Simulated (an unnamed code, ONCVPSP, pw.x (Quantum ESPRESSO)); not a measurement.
**pw.x on bcc H: one setting changed**

Potential: optimised norm-conserving Vanderbilt (ONCV), ONCVPSP 4.0.1, PBE; core none, reference 1s1; waves: 1s: rc 1.05 bohr, ncon 4, nbas 7, qcut 6.8 1/bohr, 2 projectors, debl 3 Ha; p scattering state at 0.26 Ha: rc 0.95 bohr, ncon 3, nbas 6, qcut 7.7 1/bohr, 2 projectors, debl 0.8 Ha; local part: polynomial inside 0.90 bohr (lpopt 5, dvloc0 0 Ha); core correction: none.

The reference run (k-mesh 18³, cutoffs 65/260 Ry, Fermi–Dirac 0.01 Ry, mixing_beta 0.4, conv_thr 1e-9, no spin) gives -2.36 GPa at 3.033 Å³/atom, where all-electron LAPW gives -2.27 GPa. This run, with its own iteration cap, changes k-mesh points per axis to 1, a wrong or extreme entry chosen on purpose.

```
&control
  calculation='scf', prefix='x', pseudo_dir='./', outdir='./tmp', tstress=.true., disk_io='none'
/
&system
  ibrav=0, nat=1, ntyp=1, ecutwfc=65, ecutrho=260, nbnd=7,
  occupations='smearing', smearing='fd', degauss=0.01
/
&electrons
  conv_thr=1e-09, mixing_beta=0.4, electron_maxstep=70
/
ATOMIC_SPECIES
H 1.0 H.UPF
CELL_PARAMETERS angstrom
  -0.91187954 0.91187954 0.91187954
  0.91187954 -0.91187954 0.91187954
  0.91187954 0.91187954 -0.91187954
ATOMIC_POSITIONS crystal
H 0.0000 0.0000 0.0000
K_POINTS automatic
1 1 1 0 0 0
```

```bash
pw.x < H.scf.in > H.scf.out
```

Question: How does the run end?

Answer: It converges in 5 iterations; the free energy moves by -10.10 eV/atom and the pressure by -376.47 GPa. The result is not a property of the crystal.

```
Message from routine setup:
     using ibrav=0 with symmetry is DISCOURAGED, use correct ibrav instead
     lattice parameter (alat)  =       2.9847  a.u.
     unit-cell volume          =      20.4677 (a.u.)^3
     number of electrons       =         1.00
     number of Kohn-Sham states=            7
     kinetic-energy cutoff     =      65.0000  Ry
     charge density cutoff     =     260.0000  Ry
     scf convergence threshold =      1.0E-09
     Exchange-correlation= PBE
     number of k points=     1  Fermi-Dirac smearing, width (Ry)=  0.0100
     iteration #  1     ecut=    65.00 Ry     beta= 0.40
     total energy              =      -1.81701268 Ry
     estimated scf accuracy    <       0.00155358 Ry
     iteration #  2     ecut=    65.00 Ry     beta= 0.40
     total energy              =      -1.81720430 Ry
     estimated scf accuracy    <       0.00058298 Ry
     iteration #  3     ecut=    65.00 Ry     beta= 0.40
     total energy              =      -1.81721161 Ry
     estimated scf accuracy    <          5.7E-09 Ry
     iteration #  4     ecut=    65.00 Ry     beta= 0.40
     total energy              =      -1.81721162 Ry
     estimated scf accuracy    <          2.6E-09 Ry
     iteration #  5     ecut=    65.00 Ry     beta= 0.40
     the Fermi energy is   -12.7266 ev
!    total energy              =      -1.81721162 Ry
     estimated scf accuracy    <          5.4E-13 Ry
     smearing contrib. (-TS)   =      -0.01386294 Ry
     The total energy is F=E-TS. E is the sum of the following terms:
     one-electron contribution =      -0.10696049 Ry
     hartree contribution      =       0.00897631 Ry
     xc contribution           =      -0.64941395 Ry
     ewald contribution        =      -1.05595055 Ry
     convergence has been achieved in   5 iterations
          total   stress  (Ry/bohr**3)                   (kbar)     P=    -3788.33
     Message from routine punch:
     Nothing written, as per user request (disk_io='none')
```

The run took about 0.7 s on one core of a shared host (Intel(R) Xeon(R) Processor @ 2.60GHz, 24 threads, 31 GiB, load 11).

Quantum ESPRESSO was version 7.5.
